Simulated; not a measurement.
# BaZnPF (distorted structure, charge +2): how the settings move a single-point run

How sensitive is a single-point run of BaZnPF (distorted structure, charge +2) to its settings? A reference run comes first, then four runs with altered input.

Program: an electronic-structure code. Level of theory: reference: DFT PBE, plane waves, PAW, scalar-relativistic, no spin polarisation. These are calculated values, not measurements.

**1. The system as given**

The structure is triclinic, space group P1 (No. 1). The conventional cell has a = 4.201 Å, b = 4.262 Å, c = 9.905 Å, α = 88.36°, β = 89.67°, γ = 89.42°. Ba (site symmetry 1) has 4 F at 2.82 to 2.89 Å as nearest neighbours. Ba (site symmetry 1) is surrounded by 4 F at 2.45 to 2.82 Å. Zn (site symmetry 1) has 3 P at 2.31 to 2.68 Å and 1 Zn at 2.47 Å as nearest neighbours. Around Zn (site symmetry 1) lie 3 P at 1.98 to 2.66 Å and 1 Zn at 2.47 Å. P (site symmetry 1) is surrounded by 4 Zn at 2.52 to 2.68 Å. P (site symmetry 1) has 2 Zn at 1.98 to 2.31 Å as nearest neighbours. F (site symmetry 1) is surrounded by 4 Ba at 2.45 to 2.86 Å. F (site symmetry 1) is surrounded by 4 Ba at 2.49 to 2.89 Å.

Structure file:

```
Ba Zn P F
1.0
     4.20134    0.02116    0.01216
     0.02116    4.26108    0.06151
     0.02768    0.13996    9.90355
Ba Zn P F
2 2 2 2
Direct
  0.26022 0.29456 0.32816
  0.77725 0.73968 0.67444
  0.25633 0.70512 0.01657
  0.83858 0.30229 0.01547
  0.73078 0.78655 0.16640
  0.17283 0.29695 0.87347
  0.33318 0.78692 0.51517
  0.76384 0.27812 0.52654
```

**2. Baseline**

input.yaml reads:

```yaml
crystal:
  lattice:
    - [4.201343, 0.021165, 0.012163]
    - [0.021165, 4.261079, 0.061508]
    - [0.027676, 0.139956, 9.90355]
  atoms:
    - { symbol: Ba, position: [0.260218, 0.29456, 0.328159] }
    - { symbol: Ba, position: [0.777253, 0.739679, 0.674445] }
    - { symbol: Zn, position: [0.256329, 0.705118, 0.016574] }
    - { symbol: Zn, position: [0.838576, 0.302286, 0.015468] }
    - { symbol: P, position: [0.73078, 0.786545, 0.166403] }
    - { symbol: P, position: [0.17283, 0.296953, 0.873472] }
    - { symbol: F, position: [0.333179, 0.786925, 0.515173] }
    - { symbol: F, position: [0.763843, 0.27812, 0.526542] }
kpoints:
  mp_grid: { grid: [4, 4, 2], shift: [0.5, 0.0, 0.5] }
magnetization:
  spin_polarized: false
scf:
  occupations: { method: fermi_dirac, width: 0.0554 }
hamiltonian:
  pseudopotentials: { kind: paw }
  xc: pbe
total_charge: 2
basis:
  ecutwfc: 420
output:
  forces: true
  stress: true
  eigenvalues: true
```

Started as:

```
$ dft run input.yaml --threads 1 --pin off --max-ram 2560MiB --backend cpu --events-out ev --progress --plain --runs-dir out
```

**3. Changing settings: mp_grid.grid [3, 3, 1], ecutrho_ratio 4**

Changes to input.yaml since step 2:

```diff
@@ -15,3 +15,3 @@
 kpoints:
-  mp_grid: { grid: [4, 4, 2], shift: [0.5, 0.0, 0.5] }
+  mp_grid: { grid: [3, 3, 1], shift: [0.5, 0.0, 0.5] }
 magnetization:
@@ -26,2 +26,3 @@
   ecutwfc: 420
+  ecutrho_ratio: 4
 output:
@@ -30 +31,5 @@
   eigenvalues: true
+  write_density: true
+  write_potential: true
+  elf: true
+  volumetric_format: npy
```

**4. Changed: xc r2scan**

Changes to input.yaml since step 2:

```diff
@@ -22,3 +22,3 @@
   pseudopotentials: { kind: paw }
-  xc: pbe
+  xc: r2scan
 total_charge: 2
```

**5. Changed: mp_grid.grid [2, 2, 1]**

Changes to input.yaml since step 2:

```diff
@@ -15,3 +15,3 @@
 kpoints:
-  mp_grid: { grid: [4, 4, 2], shift: [0.5, 0.0, 0.5] }
+  mp_grid: { grid: [2, 2, 1], shift: [0.5, 0.0, 0.5] }
 magnetization:
```

**6. Variant: lower_state_search standard, ecutrho_ratio 6**

Changes to input.yaml since step 2:

```diff
@@ -20,2 +20,3 @@
   occupations: { method: fermi_dirac, width: 0.0554 }
+  lower_state_search: standard
 hamiltonian:
@@ -26,2 +27,3 @@
   ecutwfc: 420
+  ecutrho_ratio: 6
 output:
```

Q: Predict the outcome of this session. Wanted: for each run, ending; energy change; pressure; gap; force.

**Answer**, as computed:

```tsv
run	ending	energy change	pressure (GPa)	gap (eV)	force (eV/Å)	cycles	time
reference	converged	0	7.7	0.00	5.68	15	45 s
1: mp_grid.grid [3, 3, 1], ecutrho_ratio 4	converged	+5.8 meV/atom	7.8	0.00	5.50	16	18 s
2: xc r2scan	converged	not comparable	6.2	0.00	5.58	14	91 s
3: mp_grid.grid [2, 2, 1]	converged	-11.0 meV/atom	7.4	0.00	5.45	14	7.8 s
4: lower_state_search standard, ecutrho_ratio 6	converged	0.0 meV/atom	7.7	0.00	5.68	15	46 s
```

Times don't compare one to one where runs were asked for different outputs or read a saved state (see the inputs); cycles may leave out searches for a lower state.

Residual by cycle in the longest SCF loop of each run; runs are numbered as in the table. The quantity is the density residual dr2, in eV.

```tsv
cycle	reference	run 1	run 2	run 3	run 4
1	18.4	18.7	19	18.3	18.4
2	118	149	102	258	118
4	1.32	0.797	0.662	0.993	1.24
5	0.576	0.402	0.263	0.42	0.55
6	0.141	0.12	0.0687	0.274	0.132
8	0.00352	0.00168	0.00113	0.0272	0.00425
9	8.2e-4	5.9e-4	9.7e-5	0.00141	5.2e-4
11	2.3e-5	8.2e-5	4.3e-6	6.5e-5	2.6e-5
12	1.3e-5	2.0e-5	1.3e-6	1.6e-5	5.4e-6
13	3.6e-6	6.9e-6	4.3e-7	5.5e-7	1.4e-6
15	7.0e-8	2.1e-7	-	-	3.1e-8
16	-	2.5e-8	-	-	-
```

What this shows: Of the converged runs whose energies compare with the reference's, «mp_grid.grid [2, 2, 1]» moves the energy most (-11.0 meV/atom) and «lower_state_search standard, ecutrho_ratio 6» least (0.0 meV/atom). Run 2 ran under the cutoff that the potentials recommend, as the log warns, so basis error is mixed into its values.

Caveats on the reference run: its mesh is coarse for a cell with so small a gap or none; the charged cell sits in a uniform background, which enters energy and pressure; the cell is far from equilibrium (8 GPa, forces up to 5.7 eV/Å), so its values aren't those of the relaxed material; the structure is made up and not relaxed.

Cost: 5 timed runs behind this (inputs of 8 atoms) took 7.8 to 91 s of wall time each (median 45 s), on one thread of Arm Neoverse N1. The hosts were shared, so the times are rough. The program was a development build.
